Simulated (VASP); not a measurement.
# Te: gap renormalisation by electron-phonon coupling

Te, P3_121 (no. 152), 3 atoms in the cell. LDA, electron-phonon self-energy by perturbation theory (Fan-Migdal and Debye-Waller); PAW potentials Te (LDA set).

Dense mesh (KPOINTS_ELPH): 10 × 10 × 7; Supercell: 2 × 2 × 1.

## Input

INCAR.step1:
```
ALGO = Normal
EDIFF = 1E-8
EDIFFG = -0.001
EFERMI = MIDGAP
ENCUT = 300
GGA = CA
IBRION = 2
ISIF = 3
ISMEAR = 0
LASPH = True
LCHARG = False
LREAL = False
LWAVE = False
NELM = 100
NSW = 60
PREC = Accurate
SIGMA = 0.01
```

INCAR.step2:
```
ALGO = Normal
EDIFF = 1E-6
EFERMI = MIDGAP
ELPH_POT_GENERATE = True
ELPH_POT_LATTICE = 4.2749877475 0.0000000000 0.0000000000 -2.1374938738 3.7022479903 0.0000000000 0.0000000000 0.0000000000 5.9360160175
ENCUT = 300
GGA = CA
IBRION = 6
ISMEAR = 0
KPAR = 2
LASPH = True
LCHARG = False
LREAL = False
LWAVE = False
NELM = 100
NFREE = 2
NSW = 1
POTIM = 0.015
PREC = Accurate
SIGMA = 0.01
```

INCAR.step3:
```
ALGO = Normal
EDIFF = 1E-8
EFERMI = MIDGAP
ELPH_IGNORE_IMAG_PHONONS = True
ELPH_MODE = RENORM
ELPH_NBANDS = -2
ELPH_SELFEN_DELTA = 0.01
ELPH_SELFEN_TEMPS = 0 100 200 300 400 500 600
ENCUT = 300
GGA = CA
ISMEAR = 0
KPAR = 8
KPOINTS_OPT_MODE = 2
LASPH = True
LCHARG = False
LREAL = False
LWAVE = False
NELM = 100
PREC = Accurate
SIGMA = 0.01
```

KPOINTS.step1:
```
k-points
0
Gamma
  8 8 5
```

KPOINTS.step2:
```
Automatic mesh
0
Gamma
  2 2 2
  0 0 0
```

KPOINTS.step3:
```
Automatic mesh
0
Gamma
  7 7 5
  0 0 0
```

KPOINTS_ELPH:
```
Automatic mesh
0
Gamma
  10 10 7
  0 0 0
```

POSCAR.step1:
```
Te
1.0
    4.4540000000      0.0000000000      0.0000000000
   -2.2270000000      3.8572771485      0.0000000000
    0.0000000000      0.0000000000      5.9240000000
Te
3
Direct
    0.7310000000      0.7310000000      0.0000000000
    0.0000000000      0.2690000000      0.6666666667
    0.2690000000      0.0000000000      0.3333333333
```

POSCAR.step2:
```
Te
 1.0000000000000000
     8.5499754950279030    0.0000000000000000    0.0000000000000000
    -4.2749877475139515    7.4044959805061943    0.0000000000000000
     0.0000000000000000    0.0000000000000000    5.9360160175093597
 Te
  12
Direct
  0.3563332630348977  0.3563332630348968  0.0000000000000000
  0.3563332630348977  0.8563332630348969  0.0000000000000000
  0.8563332630348975  0.3563332630348968  0.0000000000000000
  0.8563332630348977  0.8563332630348969  0.0000000000000000
  0.0000000000000008  0.1436667369651032  0.6666666667000030
  0.0000000000000008  0.6436667369651032  0.6666666667000030
  0.5000000000000007  0.1436667369651032  0.6666666667000030
  0.5000000000000007  0.6436667369651032  0.6666666667000030
  0.1436667369651014  0.0000000000000000  0.3333333332999969
  0.1436667369651014  0.4999999999999999  0.3333333332999969
  0.6436667369651013  0.0000000000000000  0.3333333332999969
  0.6436667369651013  0.4999999999999999  0.3333333332999969
```

Commands (each step's output is kept before the next begins):
```
cat potpaw_LDA.64/Te/POTCAR > POTCAR
cp INCAR.step1 INCAR
cp KPOINTS.step1 KPOINTS
cp POSCAR.step1 POSCAR
mpirun -np 8 vasp_std > vasp.out
cp CONTCAR POSCAR
cp INCAR.step2 INCAR
cp KPOINTS.step2 KPOINTS
cp POSCAR.step2 POSCAR
mpirun -np 8 vasp_std > vasp.out
cp CONTCAR_ELPH POSCAR
cp INCAR.step3 INCAR
cp KPOINTS.step3 KPOINTS
mpirun -np 8 vasp_std > vasp.out
```

## Result

- Zero-point change of the fundamental gap (meV): -19.0
- Change of the fundamental gap at 300 K (meV): -75.5
- Gap without the coupling (eV): 0.346

Change of the gap by electron-phonon coupling:

| T (K) | fundamental (meV) |
|---|---|
| 0 | -19.0 |
| 100 | -30.7 |
| 200 | -52.5 |
| 300 | -75.5 |
| 400 | -98.8 |
| 500 | -122.3 |
| 600 | -145.7 |

Limits: Runs without spin-orbit coupling miss its shifts and splittings of the bands, which are large with heavy elements; points of the mesh where the interpolated phonons come out imaginary (near Gamma, with a small supercell) are skipped; the supercell of the potential isn't shown to be converged; the gap is that between points of the mesh, which can miss the true band edges; the force constants come from a small supercell.

VASP 6.6.1 took 270 s on 8 cores (Intel Xeon 6975P-C (Granite Rapids)), a shared host.
